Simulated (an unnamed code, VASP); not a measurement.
**Cr in VASP and in the unnamed code**

```xyz
1
Lattice="-1.4243 1.4243 1.4243 1.4243 -1.4243 1.4243 1.4243 1.4243 -1.4243" Properties=species:S:1:pos:R:3 pbc="T T T"
Cr    0.0000    0.0000    0.0000
```

Alike in both runs: task single point; functional PBE; k mesh 15 × 15 × 15; occupations fermi-dirac, width 0.03 eV; no spin polarisation.

```csv
,VASP,unnamed code
version,VASP 6.6.1,unnamed code
potentials or method,"VASP PAW PBE potentials, release 64 (Cr_pv)","plane waves (420 eV) with PAW, scalar-relativistic"
plane-wave cutoff (eV),520,420
valence electrons in the cell,12,14
```

|  | VASP | unnamed code | unnamed code less VASP |
| --- | --- | --- | --- |
| pressure (GPa) | -0.8 | -0.2 | +0.58 |

The two sets of potentials don't hold the same shells in valence.

Caveats: the run has no spin polarisation. Spin polarisation is off, so any magnetic state and its effect on volume and gap are missing.

Cost of the runs:

- unnamed code: 2.3 s of wall time on 1 thread of an Intel Xeon Platinum 8259CL (Skylake/Cascade Lake), started by `dft run input.yaml --threads 1 --pin off --max-ram 3584MiB --backend cpu --events-out ev --progress --plain --runs-dir out`.

Each time is that of a single run on a host shared with other jobs, which can slow it. A run may also have computed things that aren't shown. The unnamed code was a development build.
